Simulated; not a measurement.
## Relaxing Rb2SiF6

Method: DFT PBE, scalar-relativistic, plane waves, PAW. Cutoff 420 eV, Γ-centred k mesh, Gaussian smearing, no spin polarisation in the final step.

Rb2SiF6 was placed on the sites of a reported K2TeCl6 cell (I4/mmm, No. 139), with Si in place of Te, Rb in place of K, F in place of Cl, at a guessed volume.

```
CELL_PARAMETERS angstrom
-2.96408 2.96408 4.19188
2.96408 -2.96408 4.19188
2.96408 2.96408 -4.19188
ATOMIC_POSITIONS crystal
Rb 0.25000 0.75000 0.50000
Rb 0.75000 0.25000 0.50000
Si 0.00000 0.00000 0.00000
F 0.25000 0.25000 0.00000
F 0.75000 0.75000 0.00000
F 0.25100 0.25100 0.50200
F 0.25100 0.74900 0.00000
F 0.74900 0.74900 0.49800
F 0.74900 0.25100 0.00000
```

Steps on the 4×4×4 mesh (9 atoms). 8 of 9 steps are shown, and the free energy counts from the last. Trial steps that were taken back and renewals of the plane-wave basis can be among the rows.

```
step  ΔF (meV/atom) V (Å³/atom) P (GPa) largest force component (eV/Å)
   1          705.3        16.37   -12.53                           3.900
   2          236.3        16.28    -9.08                           3.041
   3           26.2        15.59     6.40                           0.766
   4            9.3        18.04    -1.69                           0.214
   5            5.2        17.47    -0.11                           0.015
   6            0.5        17.47     0.42                           0.009
   7            1.0        17.79     0.27                           0.061
   9            0.0        17.87    -0.02                           0.018
```

A final relaxation ran on a 6×6×6 mesh. The relaxed crystal, Fm-3m (No. 225):

Space group Fm-3m (No. 225). a = 8.639 Å, b = 8.639 Å, c = 8.639 Å, α = 90.00°, β = 90.00°, γ = 90.00°
| atom | site | symmetry | x | y | z |
| --- | --- | --- | --- | --- | --- |
| Rb | 8c | -43m | 0.2500 | 0.7500 | 0.7500 |
| Si | 4a | m-3m | 0.0000 | 0.0000 | 0.0000 |
| F | 24e | 4m.m | 0.5000 | 0.0000 | 0.6990 |

```yaml
Volume_per_atom: 17.91 Å³
Density: 3.22 g/cm³
Energy_over_the_elements: -3.146 eV/atom
Gap_on_the_6×6×6_mesh: 6.95 eV
```

Formation energies are uncorrected and refer to the elements' standard structures at the same level (F₂ as a molecule).

The final run used a 6×6×6 mesh on its 9-atom cell and 0.02 eV smearing.

A structure relaxed within its symmetry needn't be a true minimum.

Cost: 3 runs of about 1.4 core-minutes in all, on Arm Neoverse V1 (shared hosts).